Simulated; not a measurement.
# LuBr3 (BiF3 type): a single-point run

Wanted: a converged single-point run for LuBr3 (BiF3 type), and a check of what comes out. The structure is shown as the input types it.

Method: DFT PBEsol, scalar-relativistic, plane waves, PAW.

1 further run of the same task is left out (it didn't finish).

## (1) The starting structure

It takes space group Fm-3m (No. 225, cubic). Conventional cell: a = 7.185 Å, b = 7.185 Å, c = 7.185 Å, α = 90.00°, β = 90.00°, γ = 90.00°. Lu (site symmetry m-3m) has 8 Br at 3.11 Å as nearest neighbours. Br (site symmetry m-3m) is surrounded by 8 Br at 3.11 Å. Br (site symmetry -43m) is surrounded by 4 Lu at 3.11 Å and 4 Br at 3.11 Å.

As a file:

```cif
data_structure
_symmetry_space_group_name_H-M 'Fm-3m'
_symmetry_Int_Tables_number 225
_cell_length_a 7.1847
_cell_length_b 7.1847
_cell_length_c 7.1847
_cell_angle_alpha 90.000
_cell_angle_beta 90.000
_cell_angle_gamma 90.000
_cell_volume 370.88
loop_
_atom_site_label
_atom_site_type_symbol
_atom_site_symmetry_multiplicity
_atom_site_Wyckoff_symbol
_atom_site_fract_x
_atom_site_fract_y
_atom_site_fract_z
_atom_site_occupancy
Lu1 Lu 4 a 0.00000 0.00000 0.00000 1
Br1 Br 4 b 0.50000 0.00000 0.00000 1
Br2 Br 8 c 0.25000 0.75000 0.75000 1
```

## (2) Input and run

Input file input.yaml:

```yaml
crystal:
  lattice:
    - [0.0, 3.592360155, 3.592360155]
    - [3.592360155, 0.0, 3.592360155]
    - [3.592360155, 3.592360155, 0.0]
  atoms:
    - { symbol: Lu, position: [0.0, 0.0, 0.0] }
    - { symbol: Br, position: [0.5, 0.5, 0.5] }
    - { symbol: Br, position: [0.25, 0.25, 0.25] }
    - { symbol: Br, position: [0.75, 0.75, 0.75] }
basis:
  ecutwfc: 420
  ecutrho_ratio: 1
kpoints:
  mp_grid: { grid: [8, 8, 8] }
hamiltonian:
  xc: pbesol
scf:
  occupations: { method: gaussian, width: 0.05 }
  max_iter: 100
output:
  forces: true
  stress: true
```

Launch:

```
> dft run input.yaml --threads 4 --pin off --max-ram 4096MiB --backend cpu --events-out ev --progress --plain --runs-dir out
```

**Question.** How will this run end, and is anything wrong with its input?

This run ends as converged, with warnings (cutoff below recommended). Its log warns: «basis.ecutrho_ratio = 1 (ecutrho = 420 eV) is below the records' recommended 1680 eV»

Look at the input: basis.ecutrho_ratio is 1. The density grid can't hold the products of the orbitals.

To check: set basis.ecutrho_ratio to 4.

Timing: of two timed runs behind this (inputs of 4 atoms), the shorter took 3 s of wall time and the longer 3.7 s, on 4 threads of Arm Neoverse N1. Of these: PBEsol single point, 3 s. The hosts were shared with other jobs. The program was a development build.
